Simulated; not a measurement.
Input

```yaml
crystal:
  lattice:
    - [2.0993066999, 0.0, 0.0]
    - [0.0, 2.0993066999, 0.0]
    - [0.0, 0.0, 2.0993066999]
  atoms:
    - { symbol: Be, position: [0.0, 0.0, 0.0] }
hamiltonian:
  xc: blyp
  pseudopotentials:
    kind: paw
    paw:
      Be: "pseudopotentials/Be.paw"
basis:
  ecutwfc: 420
  fft_grid_basis: typed
kpoints:
  mp_grid: { grid: [16, 16, 16], shift: [0, 0, 0] }
magnetization:
  spin_polarized: false
scf:
  occupations: { method: fermi_dirac, width: 0.1 }
  lower_state_search: "off"
output:
  stress: true
```

and its output:

```
Engine: dft, aarch64-unknown-linux-gnu
Pseudopotentials: kind: paw
Pseudopotential: Be, paw, valence charge 2, recommended cutoff 420 eV (normal) 
Functional definition: BLYP
  parameter beta = 0.0042
  parameter a = 0.04918
  parameter b = 0.132
  parameter c = 0.2533
  parameter d = 0.349
  exchange = b88_x(beta = beta)
  correlation = lyp_c(a = a, b = b, c = c, d = d)
Crystal: 1 atoms, lattice volume = 9.252 Å³
Basis set: ecut = 420 eV, 179 PW (Γ), exchange–correlation on 30×30×30 points (8 copies of the dense FFT grid, shifted against one another)
Bands: 5, of which v1, the nominal top of the filled ones, is band 1 counted from 1 (0 counted from 0)
Symmetry: 48 space group operations
Space group: Pm-3m (ITA 221), of the structure as read, at distance tolerance 2.1e-5 Å
k-points: 165 of 4096
Non-local potential: Be, projectors of the file, l = 0: 2, l = 1: 2, l = 2: 1
PAW form: soft (Blöchl's): semilocal exchange-correlation on the pseudo side does not see the compensation charge
PAW frozen core: Be, regenerated for the run's functional, and the local potential with it (the file was generated under x = pbe(κ = 0.804, μ = 0.2195149727645171), c = pbe(β = 0.06672455060314922))
PAW one-centre angular grid: Be, 110 points (default); XC on 64 Gauss nodes
Initial density: superposition of atomic densities (neutral atoms: chi_scale 0, normalization atom), corrected by the library's trained network
Initial wavefunctions: pseudopotential atomic-orbital guess
Functional: x = b88, c = lyp
SCF iter   1: F=—  HF=-91.888575 eV  |F-HF|=—  |Δ(HF+E_count)|=         —  Δρ=6.06e-3  dr2=3.35e-3  ethr=1.77e-3  ⟨swp⟩=5.0  Hψ=8052  notcnv=0
SCF iter   2: F=—  HF=-91.888553 eV  |F-HF|=—  |Δ(HF+E_count)|=   2.12e-5  Δρ=3.03e-3  dr2=8.32e-4  ethr=1.67e-4  ⟨swp⟩=1.0  Hψ=2145  notcnv=0
SCF iter   3: F=—  HF=-91.888609 eV  |F-HF|=—  |Δ(HF+E_count)|=   5.52e-5  Δρ=1.03e-4  dr2=5.11e-7  ethr=4.16e-5  ⟨swp⟩=1.2  Hψ=1093  notcnv=0
SCF iter   4: F=—  HF=-91.888558 eV  |F-HF|=—  |Δ(HF+E_count)|=   5.05e-5  Δρ=1.12e-5  dr2=5.90e-9  ethr=2.55e-8  ⟨swp⟩=1.9  Hψ=1230  notcnv=0
iter 5 did not close the SCF: its close was put off for the readings that it lacked (scf_convergence_deferred on its scf_iter line)
SCF iter   5: F=-91.888558 eV  HF=-91.888558 eV  |F-HF|=2.04e-11  |Δ(HF+E_count)|=   1.01e-8  Δρ=4.53e-7  dr2=1.10e-11  ethr=2.95e-10  ⟨swp⟩=1.9  Hψ=1236  notcnv=0
SCF iter   6: F=-91.888558 eV  HF=-91.888558 eV  |F-HF|=3.84e-13  |Δ(HF+E_count)|=  2.28e-11  Δρ=4.79e-8  dr2=6.24e-14  ethr=1.00e-12  ⟨swp⟩=1.0  Hψ=2402  notcnv=0
SCF 1 converged in 6 iterations: F = -91.888558 eV  dr2 = 6.24e-14
SCF converged after 6 iterations
Free energy (F): -91.888558 eV
Harris-Foulkes:  -91.888558 eV  (|F-HF|=3.84e-13)
Internal energy: -91.876083 eV  (E = F + TS)
E sigma→0 (E₀):  -91.882320 eV
Entropy (-TS):   -0.012475 eV (-12.475 meV/atom)
Fermi energy:    6.910103 eV
--- Per-component energies (eV) ---
  E_band       = 5.510217
  E_kinetic    = 19.529365
  E_local      = 0.712534  (includes V_loc(G=0)·N_el)
  E_nonlocal   = 5.734441
  E_hartree    = 0.071100
  E_xc         = -18.251034
  E_vxc        = -18.851046  (∫ρ·V_xc dr)
  E_paw        = -60.749013  (= ΣΔE_a)
  E_vpaw       = -1.757277  (= ΣTr[D̂ρ^β])
  E_aug_tail   = -0.000001  (compensation charges beyond the density's cutoff)
  E_ewald      = -38.923401
  E_core_change = -0.000075  (= ΣΔE_core)
  E_smearing   = -0.012475  (= −TS)
  E_closure    = 0.000000  (closes the sum)
  Σ components = -91.888558   (vs F -91.888558, Δ=0.00e0)
--- Stress (GPa, compression-positive) ---
       11.084142      -0.000000       0.000000
        0.000000      11.084142       0.000000
        0.000000       0.000000      11.084142
  P = ⅓ Tr σ = 11.0841 GPa (110.841 kbar)
```

Time and hardware: the BLYP equation of state behind this needed 0.51 s (wall time) on 2 threads (processor not recorded). The program was a development build.
